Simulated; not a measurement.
The calculation used DFT PBE, scalar-relativistic, plane waves, PAW. All cells share a 420 eV cutoff and Γ-centred k meshes spaced at most about 0.3 Å⁻¹ (about 0.25 or finer for metals, 2π included). No spin polarisation.

All energies are static (0 K, no zero-point motion).

Compare these two cells of BeS₂, each relaxed at this level.

A.

```xyz
6
Lattice="-1.9309 4.4531 2.9605 1.9309 -4.4531 2.9605 1.9309 4.4531 -2.9605" Properties=species:S:1:pos:R:3 pbc="T T T"
Be    0.0000    0.0000    1.4802
Be    0.0000    0.0000    4.4407
S     1.2927    0.8723    0.0000
S     0.6382    3.5808    2.9605
S     1.2927   -0.8723    2.9605
S     0.6382    5.3254    0.0000
```

B.

```xyz
6
Lattice="4.6852 0.0000 0.0000 0.0000 4.6852 0.0000 0.0000 0.0000 4.6852" Properties=species:S:1:pos:R:3 pbc="T T T"
Be    0.0000    0.0000    0.0000
Be    2.3426    2.3426    2.3426
S     1.1713    1.1713    1.1713
S     1.1713    3.5139    3.5139
S     3.5139    3.5139    1.1713
S     3.5139    1.1713    3.5139
```

Question: Which form is favoured at zero pressure, and by what margin per atom?

Answer: A is lower, by 0.56 eV/atom. A has space group Ibam (No. 72), 17.0 Å³/atom and a gap of 1.62 eV on its mesh; B has the anti-cuprite type, space group Pn-3m (No. 224), 17.1 Å³/atom and no gap. Counting S atoms around Be (those within 1.25 times the shortest such distance or 1.15 times the sum of covalent radii), A and B both have Be 4. A holds S–S pairs (shortest 2.16 Å); in B the shortest S–S distance is 3.31 Å. Both come from invented guesses. The lowest form computed isn't among them: it has space group P-42_1m (No. 113), 21.5 Å³/atom and lies 149 meV/atom below the best shown.

Weakly bound directions are ill-defined at this level, which has no dispersion term (Ibam), and this can change margins and order among such cells. Kohn–Sham gaps at this level usually fall short of measured ones. Cells relaxed within their symmetry can be saddle points. Some candidate types were left out of the draw beforehand, so a known form may be missing.

The preference for A comes from sulfur–sulfur bonding rather than from packing or beryllium coordination: both cells have fourfold Be and almost the same volume, and the Be–S contacts are actually longer in A. Beryllium can supply only two electrons per formula unit, too few to make two separate sulfide ions. In A the sulfurs make up the shortfall by pairing as disulfide, Be²⁺(S₂)²⁻, which pushes the S–S σ* level up and leaves it empty, consistent with the gap. In B, at 3.31 Å, no such bond exists, so the S 3p band stays partly empty and the cell is metallic.

A is still not the ground state, since the P-42_1m form lies lower. That form is much more voluminous, so compression would probably shift the balance towards A. The 0.56 eV/atom margin over B applies to the non-magnetic states only; holes in narrow S 3p bands might develop moments, which would lower B and narrow the difference.
